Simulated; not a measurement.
CuO: a two-dimensional sheet

It was reached by relaxing an invented guess, and it needn't be the stable form of this composition.

All numbers below come from DFT PBE, scalar-relativistic, plane waves, PAW. Plane waves to 420 eV, a k mesh through Γ of 18×18×1 on the computed 4-atom cell and Gaussian smearing (0.10 eV); collinear spin from starting moments 0.1 0.1 0.1 0.1 μB.

Only a and b repeat, and vacuum parts the sheet from its images along c.

```xyz
4
Lattice="3.1921 0.0000 0.0000 -1.5961 2.7645 0.0000 0.0000 0.0000 33.3901" Properties=species:S:1:pos:R:3 pbc="T T F"
Cu    0.0000    0.0000    8.0265
Cu    0.0000    0.0000   10.9735
O     1.5961    0.9215    7.9432
O     0.0000    1.8430   11.0568
```

The zero of energy is the elements' standard structures at the same level (O₂ as a molecule); no fitted shifts are applied.

```
Layer group                                       : p-3m1 (No. 72)
In-plane cell                                     : a = 3.192 Å, b = 3.192 Å, γ = 120.0°
Area per atom                                     : 2.21 Å²
Thickness between the outermost nuclei            : 3.11 Å
Energy over the elements                          : −0.34 eV/atom
Band gap over mesh and path                       : none (metal or semimetal)
Net moment per atom                               : 0.04 μB
Moment by site                                    : all under 0.1 μB
Density of states at the Fermi level              : 4.5 states/eV per cell
Löwdin character within 0.5 eV of the Fermi level : Cu 3d 52 %, O 2p 44 %
Bader charges (e)                                 : Cu1 1.01, Cu2 1.01, O3 -1.01, O4 -1.01
```

The last run used collinear spin, an 18×18×1 mesh for its 4-atom cell and Gaussian smearing of 0.10 eV. In such compounds of Cu a zero gap at this level may well be an artefact, since no Hubbard U is applied. Site moments count only spheres around the atoms; the net moment includes the space between them.

One of the runs behind this (4 atoms in its input, 3 SCF iterations), took 81 s (wall time) on one thread of AMD EPYC 9R45 (Zen 5), with a peak memory of 0.89 GiB. Command: `dft run input.yaml --threads 1 --pin off --max-ram 2560MiB --backend cpu --events-out ev --progress --plain --runs-dir out`. The host was shared, so the time is rough. The program was a development build.
